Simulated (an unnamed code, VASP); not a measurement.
# TiO: VASP beside the unnamed code

```
Ti O
1.0
     2.70834    0.00000    0.00000
     0.00000    2.70834    0.00000
     0.00000    0.00000    2.70834
Ti O
1 1
Cartesian
  0.0000 0.0000 0.0000
  1.3542 1.3542 1.3542
```

The cell comes from a database or a generator and needn't be the stable form of this composition.

Alike in both runs: task single point; functional HSE(alpha, omega); k mesh 5 × 5 × 5; occupations fermi-dirac, width 0.05 eV; no spin polarisation.

```csv
,VASP,unnamed code
version,VASP 6.6.1,unnamed code
potentials or method,"VASP PAW PBE potentials, release 64 (Ti_sv, O)",unnamed-code PAW
plane-wave cutoff (eV),520,420
valence electrons in the cell,18,18
```

The unnamed code gave:

| Item | Value |
| --- | --- |
| gap on the k mesh at the Fermi level (eV) | none |
| pressure (GPa) | -21.1 |

Which values does VASP return?

gap on the k mesh at the Fermi level (eV): none; pressure (GPa): -20.8.

A gap of «none» marks a metal or a gap that the smearing closes.

Caveats: the k mesh is coarse (spacing up to 0.46 Å⁻¹), so the values aren't converged, least of all with exact exchange; the PAW data sets were made with another functional, which shifts forces and pressure a little (VASP); the pressure holds a Pulay correction of +0.5 GPa for the finite cutoff (unnamed code); the PAW data sets come from PBE, with cores solved anew for the run's functional, which leaves a small shift of forces and pressure (unnamed code); the thresholds are loose for stress (unnamed code).

Run times:

|  | VASP | unnamed code |
| --- | --- | --- |
| wall time | not given | 13 s |
| run on | 1 core | 1 thread |
| processor | Intel Xeon 6975P-C (Granite Rapids) | Intel Xeon at 2.3 GHz |
| launch command | `mpirun -np 1 vasp_std > vasp.out` | `dft run input.yaml --threads 1 --pin off --max-ram 3584MiB --backend cpu --events-out ev --progress --plain --runs-dir out` |

Each time is that of a single run on a shared host, so it is rough. A time includes anything else that the run computed. The unnamed code was a development build. These times show the scale of the cost.
